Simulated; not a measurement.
# Th2N3 (001): surface energy and levels, part 2 of 3

This session takes Th2N3 and sets out to cut the (001) surface, relax it and get its surface energy and levels.

DFT PBE, scalar-relativistic, plane waves, PAW. The steps go on from the part before.

## Step 5: Single point on the unrelaxed (001) slab

A dipole layer in the vacuum cancels the field that periodic copies would set up if the slab's two faces differ.

Contents of input.yaml:

```yaml
crystal:
  lattice:
    - [3.9148184088, 0.0, 0.0]
    - [-1.9574092044, 3.3903321932, 0.0]
    - [0.0, 0.0, 25.5565717144]
  atoms:
    - { symbol: "N", position: [0.3333333333, 0.6666666667, 0.2934665918] }
    - { symbol: Th, position: [0.6666666667, 0.3333333333, 0.3197790118] }
    - { symbol: "N", position: [0.0, 0.0, 0.3797156611] }
    - { symbol: Th, position: [0.3333333333, 0.6666666667, 0.4396523103] }
    - { symbol: "N", position: [0.6666666667, 0.3333333333, 0.4659647303] }
    - { symbol: "N", position: [0.3333333333, 0.6666666667, 0.5340352697] }
    - { symbol: Th, position: [0.6666666667, 0.3333333333, 0.5603476897] }
    - { symbol: "N", position: [0.0, 0.0, 0.6202843389] }
    - { symbol: Th, position: [0.3333333333, 0.6666666667, 0.6802209882] }
    - { symbol: "N", position: [0.6666666667, 0.3333333333, 0.7065334082] }
basis:
  ecutwfc: 420
kpoints:
  mp_grid: { grid: [9, 9, 1] }
hamiltonian:
  xc: pbe
scf:
  occupations: { method: gaussian, width: 0.1 }
output:
  forces: true
  eigenvalues: true
  write_density: true
  write_potential: true
  elf: true
  volumetric_format: npy
efield:
  axis: 3
  dipole_correction: true
  ramp_width: 0.04
```

The run is started by

```bash
dft run input.yaml --threads 2 --pin off --max-ram 5632MiB --backend cpu --events-out ev --progress --plain --runs-dir out
```

Output:

```text
Warning: RAYON_NUM_THREADS=2 ignored (pool sized by the plan → 2); use --threads N
Engine: dft, aarch64-unknown-linux-gnu
Pseudopotentials: kind: paw
Pseudopotential: N, paw, valence charge 5, recommended cutoff 420 eV (normal), N.paw
Pseudopotential: Th, paw, valence charge 12, recommended cutoff 420 eV (normal), Th.paw
Functional definition: PBE
  parameter kappa = 0.804
  parameter beta = 0.06672455060314922
  exchange = pbe_x(kappa = kappa, mu = beta*pi^2/3)
  correlation = pbe_c(beta = beta)
Crystal: 10 atoms, lattice volume = 339.200 Å³
Basis set: ecut = 420 eV, 6721 PW (Γ), exchange–correlation on 54×54×360 points (8 copies of the dense FFT grid, shifted against one another)
Bands: 49, of which v1, the nominal top of the filled ones, is band 39 counted from 1 (38 counted from 0)
Symmetry: 6 space group operations
k-points: 12 of 81 (time reversal used)
Non-local potential: N, projectors of the file, l = 0: 2, l = 1: 2, l = 2: 1
Non-local potential: Th, projectors of the file, l = 0: 3, l = 1: 2, l = 2: 2, l = 3: 3
PAW form: soft (Blöchl's): semilocal exchange-correlation on the pseudo side does not see the compensation charge
PAW one-centre angular grid: N, 110 points (default); XC on 64 Gauss nodes
PAW one-centre angular grid: Th, 590 points (default); XC on 64 Gauss nodes
Initial density: superposition of atomic densities (neutral atoms: chi_scale 0, normalization atom), corrected by the library's trained network
Initial wavefunctions: pseudopotential atomic-orbital guess
Functional: x = pbe(κ = 0.804, μ = 0.2195149727645171), c = pbe(β = 0.06672455060314922)
SCF iter   1: F=—  HF=-55250.270964 eV  |F-HF|=—  |Δ(HF+E_count)|=         —  Δρ=7.47e-3  dr2=7.89e-1  ethr=1.77e-3  p=0.000 e·Å  D=7.02e-14 V/Å  ΔV_dip=-0.00 eV  dr2_dipole=1.74e-8  V_vac-E_F(+/−)=4.54/4.54 eV  ⟨swp⟩=6.4  Hψ=2695  notcnv=0  defer=18
efield: sawtooth ramp at fractional position 0.9800 (placed from the atoms, in the widest stretch of the axis that holds none; the zero of the levels goes with the place), width 0.0400; the density the first Hamiltonian is built on has a dipole p = 0.000 e·Å; the dipole correction subtracts the counter field D = 7.02e-14 V/Å, which shifts the + side's vacuum level by -0.00 eV against the − side's; the planar-averaged density in the ramp window peaks in size at 3.4e-5 e/Å³
preconditioner: auto → LDOS  [metal: Δε(μ)=0.029 eV  Ē_g=11.229 eV  σ=0.100 eV  W_gap=0.16  n_scr=70 (ndim 8)  ℏωp=16.9 eV  f_vac=0.474  D(μ)=12.97/eV (n_scr^D=110)  β→1.0]
SCF iter   2: F=—  HF=-55250.242986 eV  |F-HF|=—  |Δ(HF+E_count)|=   2.80e-2  Δρ=2.85e-3  dr2=9.20e-2  ethr=1.01e-3  p=0.000 e·Å  D=1.45e-5 V/Å  ΔV_dip=-0.00 eV  dr2_dipole=2.21e-7  V_vac-E_F(+/−)=5.08/5.09 eV  ⟨swp⟩=2.1  Hψ=762  notcnv=0  defer=29
SCF iter   3: F=—  HF=-55250.247293 eV  |F-HF|=—  |Δ(HF+E_count)|=   4.31e-3  Δρ=1.01e-3  dr2=1.44e-2  ethr=1.18e-4  p=0.000 e·Å  D=1.69e-6 V/Å  ΔV_dip=-0.00 eV  dr2_dipole=2.85e-8  V_vac-E_F(+/−)=5.19/5.19 eV  ⟨swp⟩=1.4  Hψ=605  notcnv=0  defer=29
SCF iter   4: F=—  HF=-55250.247866 eV  |F-HF|=—  |Δ(HF+E_count)|=   5.73e-4  Δρ=2.03e-4  dr2=1.85e-4  ethr=1.84e-5  p=-0.000 e·Å  D=-5.89e-7 V/Å  ΔV_dip=0.00 eV  dr2_dipole=3.40e-12  V_vac-E_F(+/−)=5.23/5.23 eV  ⟨swp⟩=2.2  Hψ=820  notcnv=0  defer=29
SCF iter   5: F=—  HF=-55250.247935 eV  |F-HF|=—  |Δ(HF+E_count)|=   6.97e-5  Δρ=7.18e-5  dr2=3.49e-5  ethr=2.37e-7  p=-0.000 e·Å  D=-1.02e-7 V/Å  ΔV_dip=0.00 eV  dr2_dipole=1.88e-10  V_vac-E_F(+/−)=5.22/5.22 eV  ⟨swp⟩=2.5  Hψ=1008  notcnv=0  defer=29
SCF iter   6: F=—  HF=-55250.247987 eV  |F-HF|=—  |Δ(HF+E_count)|=   5.16e-5  Δρ=3.19e-5  dr2=6.65e-6  ethr=4.47e-8  p=0.000 e·Å  D=1.76e-7 V/Å  ΔV_dip=-0.00 eV  dr2_dipole=5.52e-15  V_vac-E_F(+/−)=5.22/5.22 eV  ⟨swp⟩=2.2  Hψ=854  notcnv=0  defer=29
SCF iter   7: F=—  HF=-55250.247988 eV  |F-HF|=—  |Δ(HF+E_count)|=   6.18e-7  Δρ=1.87e-5  dr2=3.25e-6  ethr=8.52e-9  p=0.000 e·Å  D=1.96e-7 V/Å  ΔV_dip=-0.00 eV  dr2_dipole=7.75e-14  V_vac-E_F(+/−)=5.22/5.22 eV  ⟨swp⟩=2.2  Hψ=915  notcnv=0  defer=29
SCF iter   8: F=—  HF=-55250.247988 eV  |F-HF|=—  |Δ(HF+E_count)|=   9.67e-9  Δρ=1.03e-5  dr2=8.75e-7  ethr=4.17e-9  p=0.000 e·Å  D=1.60e-7 V/Å  ΔV_dip=-0.00 eV  dr2_dipole=8.24e-12  V_vac-E_F(+/−)=5.21/5.21 eV  ⟨swp⟩=1.8  Hψ=757  notcnv=0  defer=29
SCF iter   9: F=-55250.247988 eV  HF=-55250.247988 eV  |F-HF|=9.74e-9  |Δ(HF+E_count)|=   1.77e-7  Δρ=3.20e-6  dr2=7.44e-8  ethr=1.28e-10  p=0.000 e·Å  D=8.49e-8 V/Å  ΔV_dip=-0.00 eV  dr2_dipole=3.68e-13  V_vac-E_F(+/−)=5.21/5.21 eV  ⟨swp⟩=27.4  Hψ=6169  notcnv=0
SCF 1 converged in 9 iterations: F = -55250.247988 eV  dr2 = 7.44e-8
WARN: The output density's exchange-correlation potential varies sharply where the density is thin. Do not read a vacuum level from v_tot or v_xc, or from such a field of the output density. On a cell that repeats whose density bears no net charge and no dipole along the vacuum's axis use v_es (v_loc + v_h of the components); under efield.dipole_correction with no amplitude use v_es + v_field, which holds any external_charges[].barrier, or the levels of the report's work_function block, which leave it out; under a non-zero efield.amplitude the vacuum is tilted and has no level; on a cell that repeats and bears such a dipole with no correction it is tilted too, and efield.dipole_correction with no amplitude gives each side of its ramp a level where efield: is served; in a cell that repeats whose density bears a net charge (total_charge, or a fill off its count) it is curved and has none; of a slab under crystal.periodic whose density bears no net charge use v_es, which has a level on each side, short of where the two are joined; of another it falls or rises all the way out and has none; of a slab beside external_charges read slab_vacuum_level instead, which it has where they leave it neutral. The grid or the basis barely resolves most such structure, and the values can differ between equally converged runs; as a rule a tighter scf.convergence.dr2_threshold does not remove it. Where the density itself ripples (under the LDA too) a higher basis.ecutwfc lessens it. The files hold the spikes' plane waves up to the density's cutoff. Files: v_tot_of_output_density and the like, and their columns of v_z.tsv (output.write_potential); v_xc_of_output_density and the like, and their columns of v_comp_z.tsv (output.write_potential_components). Measured: with its Gaussian average of σ = 0.25 Å subtracted twice, the exchange-correlation potential is over 0.1 eV at 16 of the grid points where the equally averaged density (valence and model cores) is under 1e-3 e/Å³, and 0.167 eV at the most among them, at an averaged density of 5.3e-8 e/Å³. The input density's (outcome.potential() and, of a run that writes arrays, v_tot and v_xc) is over 0.1 eV, so measured, at 154 points of its own thin density, 0.204 eV at the most. See output.write_potential in the manual, Limitations
SCF converged after 9 iterations
Free energy (F): -55250.247988 eV
Harris-Foulkes:  -55250.247988 eV  (|F-HF|=9.74e-9)
Internal energy: -55250.177531 eV  (E = F + TS)
E sigma→0 (E₀):  -55250.212759 eV
Entropy (-TS):   -0.070457 eV (-7.046 meV/atom)
Fermi energy:    3.589557 eV
Dipole field:    D = -0.000001 V/Å  (p = -0.000001 e·Å, saw-weighted, corrected)
Work function:   Φ+ = 5.2138 eV   Φ− = 5.2138 eV
Levels:          The Fermi level and band energies are counted from a zero that moves with the ramp; work functions are not
--- Per-component energies (eV) ---
  E_band       = -579.010963
  E_kinetic    = 1676.558239
  E_local      = -50675.731227  (includes V_loc(G=0)·N_el)
  E_nonlocal   = 912.015417
  E_hartree    = 24486.435231
  E_xc         = -1915.090111
  E_vxc        = -1166.533094  (∫ρ·V_xc dr)
  E_paw        = -48956.062176  (= ΣΔE_a)
  E_vpaw       = -298.167449  (= ΣTr[D̂ρ^β])
  E_aug_tail   = 0.000542  (compensation charges beyond the density's cutoff)
  E_efield     = 0.000000  (sawtooth field / dipole correction)
  E_vefield    = 0.000000  (∫n·V_field dr)
  E_ewald      = 19221.696554
  E_smearing   = -0.070457  (= −TS)
  E_closure    = 0.000000  (closes the sum)
  Σ components = -55250.247988   (vs F -55250.247988, Δ=0.00e0)
--- Forces (eV/Å), atoms counted from 1 ---
  atom   1  N     -0.00000000    -0.00000000     0.48650616
  atom   2  Th    -0.00000000    -0.00000000    -0.34784499
  atom   3  N      0.00000000     0.00000000    -0.05534609
  atom   4  Th    -0.00000000     0.00000000    -0.19611737
  atom   5  N      0.00000000     0.00000000     0.09210280
  atom   6  N      0.00000000    -0.00000000    -0.09210344
  atom   7  Th     0.00000000    -0.00000000     0.19611547
  atom   8  N      0.00000000    -0.00000000     0.05534624
  atom   9  Th     0.00000000     0.00000000     0.34784711
  atom  10  N      0.00000000     0.00000000    -0.48650446
  max |Σ_I F_I| component: 1.43e-6 eV/Å
--- Band table (eV; the first three rows and the last of 12) ---
  k-point 0: bands = ["-33.9267", "-33.9259", "-33.6846", "-33.6122", "-13.5263", "-12.7728", "-12.4332", "-11.6082", "-11.6082", "-11.5919", "-11.5919", "-11.5503", "-11.5072", "-11.5072", "-11.3379", "-11.3379", "-8.8673", "-8.8455", "-8.3281", "-7.7519", "-7.0523", "-6.5876", "0.5088", "0.5088", "0.7336", "0.7843", "0.7843", "1.3095", "1.4355", "1.4355", "1.5155", "1.5155", "1.9643", "2.6376", "2.8478", "3.1857", "3.1857", "3.1907", "3.2605", "3.2605", "6.4264", "6.6611", "6.8157", "6.8157", "6.8293", "6.9214", "6.9214", "7.3856", "7.5563"]
  k-point 1: bands = ["-33.9187", "-33.9180", "-33.6751", "-33.6064", "-13.4874", "-12.7509", "-12.4936", "-12.0077", "-11.9258", "-11.8540", "-11.6592", "-11.6341", "-11.5392", "-11.5375", "-11.4281", "-11.3651", "-8.4751", "-8.4112", "-8.0253", "-7.5609", "-7.1587", "-6.7258", "0.6113", "0.6405", "0.7017", "0.9572", "0.9862", "1.0104", "1.3038", "1.5595", "1.6876", "1.9951", "2.2143", "2.3293", "2.8187", "2.9800", "3.1046", "3.1049", "3.2547", "3.4991", "6.4029", "6.5891", "6.7826", "6.9123", "7.0162", "7.0262", "7.1884", "7.5692", "7.6802"]
  k-point 2: bands = ["-33.8984", "-33.8980", "-33.6503", "-33.5922", "-13.4519", "-12.8885", "-12.6989", "-12.6049", "-12.5125", "-12.2568", "-11.7798", "-11.7367", "-11.7229", "-11.6217", "-11.4498", "-11.4364", "-8.0987", "-7.6429", "-7.5375", "-7.2543", "-7.1231", "-6.8055", "0.4926", "0.7475", "0.9491", "1.1299", "1.3935", "1.4939", "1.5562", "1.6899", "1.8765", "2.0726", "2.1190", "2.4013", "2.6749", "3.0425", "3.1786", "3.2305", "3.3259", "3.5793", "6.2677", "6.6136", "6.8926", "7.1435", "7.2042", "7.2730", "7.5355", "7.7324", "7.8039"]
  k-point 11: bands = ["-33.8492", "-33.8492", "-33.5739", "-33.5739", "-13.5899", "-13.5899", "-13.2830", "-13.2830", "-12.7994", "-12.6962", "-12.2620", "-12.0712", "-12.0598", "-12.0598", "-11.7215", "-11.7215", "-7.5293", "-7.4663", "-6.5720", "-6.5720", "-6.2922", "-6.2922", "0.8004", "0.8004", "1.5675", "1.5849", "1.5849", "2.0973", "2.0973", "2.3079", "2.3079", "2.4994", "2.6287", "3.0201", "3.0201", "3.3833", "3.3833", "3.3871", "3.4613", "3.9050", "6.3835", "6.9905", "7.0573", "7.0573", "7.1138", "7.3703", "7.3703", "7.4889", "7.5083"]
```

It took 15 s on 2 threads of Arm Neoverse V2, shared host; peak memory 0.64 GiB.

This gives work function 5.21 eV.

Plane-averaged electrostatic potential energy of an electron across the slab, counted from the Fermi level:

z (Å), V (eV) and a bar:
```
     1.70       5.21 ##############################
     2.27       5.21 ##############################
     2.56       5.21 ##############################
     3.12       5.21 ##############################
     3.41       5.21 ##############################
     3.98       5.21 ##############################
     4.54       5.21 ##############################
     4.83       5.20 ##############################
     5.40       5.15 ##############################
     5.68       5.07 ##############################
     6.25       4.56 #############################
     6.82       1.90 ##########################
     7.10      -2.73 ###################
     7.67     -15.11 ###
     7.95     -17.17 
     8.52     -13.15 #####
     8.80      -7.73 #############
     9.37      -2.88 ###################
     9.94      -3.22 ###################
    10.22      -2.67 ###################
    10.79     -11.49 ########
    11.07     -15.50 ##
    11.64     -16.35 #
    12.21      -4.96 ################
    12.49       0.44 ########################
    13.06       0.44 ########################
    13.35      -4.96 ################
    13.91     -16.35 #
    14.48     -15.50 ##
    14.77     -11.49 ########
    15.33      -2.67 ###################
    15.62      -3.22 ###################
    16.19      -2.88 ###################
    16.75      -7.73 #############
    17.04     -13.15 #####
    17.61     -17.17 
    17.89     -15.11 ###
    18.46      -2.73 ###################
    18.74       1.90 ##########################
    19.31       4.56 #############################
    19.88       5.07 ##############################
    20.16       5.15 ##############################
    20.73       5.20 ##############################
    21.01       5.21 ##############################
    21.58       5.21 ##############################
    22.15       5.21 ##############################
    22.43       5.21 ##############################
    23.00       5.21 ##############################
    23.28       5.21 ##############################
    23.85       5.21 ##############################
```

Density in a lattice plane of the grid's cell (edges 3.91 and 25.56 Å, at 0.333 of the third edge), which holds Th and N.

Ten even steps from '0' (0.00 e/Å³) to '9' (3.43 e/Å³):
```
000000
000000
000000
000000
000000
010393
000000
000121
000424
000010
010272
000000
000242
000343
000000
000000
000000
000000
000000
000000
```
Columns run along the first of these edges and rows up along the second, over one cell in 6 and 20 even steps from the bottom left corner. Atoms in the plane (fractional): Th at (0.67, 0.32), N at (0.67, 0.47), Th at (0.67, 0.56), N at (0.67, 0.71).

ELF in the same plane.

Ten even steps from ' ' (0.00) to '@' (0.81):
```
            
            
            
            
::  ::######
::++--@@--@@
..::....--..
::==..**@@**
::==--@@  @@
..::..==##==
::##--@@##@@
::::........
..::..@@@@%%
::**--@@**@@
::++::      
            
            
            
            
            
```
Columns run along the first of these edges and rows up along the second, over one cell in 6 and 20 even steps from the bottom left corner. Atoms in the plane (fractional): Th at (0.67, 0.32), N at (0.67, 0.47), Th at (0.67, 0.56), N at (0.67, 0.71).

Both are smooth fields of the valence electrons: close to the nuclei they are not physical.

Maxima of ELF outside the ion cores: 0.84 beside N, off the lines to its neighbours, 0.7 Å from N; 0.84 in the shell around N, 0.7 Å from N.

(Part 2 of 3 ends here.)
